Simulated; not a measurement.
**In2SiH2: a bulk modulus from differences**

The cell was found from a structure generator's guess, not taken from experiment.

Computed with an electronic-structure code, DFT PBE, scalar-relativistic, plane waves, PAW. Cutoff 420 eV, Γ-centred 10×10×10 mesh (5-atom cell), Gaussian smearing of 0.10 eV, no spin polarisation.

Space group I4/mmm (No. 139). a = 4.930 Å, b = 4.930 Å, c = 6.860 Å, α = 90.00°, β = 90.00°, γ = 90.00°
```
atom  site  symmetry       x       y       z
  In    4d      -4m2  0.0000  0.5000  0.2500
  Si    2a     4/mmm  0.0000  0.0000  0.0000
   H    4e       4mm  0.0000  0.0000  0.5559
```

The cell was set to several volumes, with shape and atoms relaxed at each where symmetry leaves them free. Pressure is positive in compression, and energies count from the lowest row. No row has a gap on its mesh.

| row | V (Å³/atom) | P (GPa) | ΔE (meV/atom) |
| --- | --- | --- | --- |
| 1 | 14.672 | 6.91 | 37.8 |
| 2 | 15.173 | 4.68 | 19.9 |
| 3 | 15.673 | ? | ? |
| 4 | 16.173 | 1.28 | 2.0 |
| 5 | 16.673 | -0.02 | 0.0 |
| 6 | 17.173 | -1.12 | 1.8 |
| 7 | 17.673 | -2.05 | 6.8 |
| 8 | 18.340 | -3.06 | 17.5 |

Task: Find B = −V·ΔP/ΔV from rows 4 and 6 and from rows 1 and 2, and from the two its slope B′ and its value B0 at zero pressure.

Result: Rows 4 and 6 give −(16.173 + 17.173)/2 × (-1.12 − (1.28))/(17.173 − 16.173) = 40.0 GPa at a mean pressure of 0.08 GPa. Rows 1 and 2 give −(14.672 + 15.173)/2 × (4.68 − (6.91))/(15.173 − 14.672) = 66.4 GPa at a mean pressure of 5.79 GPa. So B′ = (66.4 − 40.0)/(5.79 − (0.08)) = 4.62 and B0 = 40.0 − 4.62 × (0.08) = 39.6 GPa. A third-order Birch–Murnaghan fit to all the energies gives B0 = 39.9 GPa and B′ = 4.7.

Task: Estimate the pressure and energy of row 3.

Result: From row 5, V0 = 16.673 × (1 + (-0.02)/39.6) = 16.665 Å³/atom. Murnaghan's form P = (B0/B′)·[(V0/V)^B′ − 1] gives (39.6/4.62) × [(16.665/15.673)^4.62 − 1] = 2.81 GPa; the computed pressure is 2.82 GPa, so the estimate is off by -0.01 GPa. The work of compression from row 4, with the mean of the two pressures, gives ΔE = 2.0 + (2.81 + 1.28)/2 × (16.173 − 15.673)/160.2 × 1000 = 8.4 meV/atom (1 eV/Å³ = 160.2 GPa); the computed value is 8.3 meV/atom.

All volumes keep the k mesh of the relaxed cell. A later test with randomly moved atoms came back to the same energy, though modes that don't fit the test's cell weren't probed.

Wall-clock times with 5 atoms in the input, where recorded: PBE cell relaxation (2 runs), 8.4 to 45 s each; PBE fixed-volume relaxation (7 runs), 38 to 44 s each. They ran on one thread of Arm Neoverse V1. Launch command: `dft run input.yaml --threads 1 --pin off --max-ram 2560MiB --backend cpu --events-out ev --progress --plain --runs-dir out`. Each time covers all that its run computed. The hosts were shared with other jobs. The program was a development build.
